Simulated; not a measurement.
Structure optimisation: platinum, simple cubic

All numbers below come from an electronic-structure code, DFT, PBE, plane waves (420 eV) with PAW, scalar-relativistic.

k-point mesh 12×12×12, Fermi-Dirac smearing 0.1 eV, no spin polarisation. Cell and atoms relax.

Starting structure:

```xyz
1
Lattice="2.5356 0.0000 0.0000 0.0000 2.5356 0.0000 0.0000 0.0000 2.5356" Properties=species:S:1:pos:R:3 pbc="T T T"
Pt    0.0000    0.0000    0.0000
```

Q: What cell does the relaxation end in?

A: Pm-3m with a = 2.626 Å; 18.10 Å³ per atom against 16.30 at the start (11.0 %).

Q: How much energy does the relaxation gain?

A: 128.2 meV per atom.

Path of the relaxation (the plane waves are chosen anew near the end, which can shift the energy a little):

```
step  E − E(final) (meV/atom)  V (Å³/atom)  P (GPa)  max force (eV/Å)
   0                   128.23       16.302    25.53             0.000
   1                    15.75       18.805    -6.43             0.000
   2                     1.38       18.242    -1.43             0.000
   3                     0.66       18.087     0.12             0.000
   4                     0.67       18.099     0.00             0.000
   5                     0.00       18.099    -0.04             0.000
```

The PBE relaxation behind this took 12 s (wall time) on one thread of Intel Xeon Platinum 8259CL (Skylake/Cascade Lake). Command: `dft run input.yaml --threads 1 --pin off --max-ram 3584MiB --backend cpu --events-out ev --progress --plain --runs-dir out`. The host was shared, and the program was a development build.
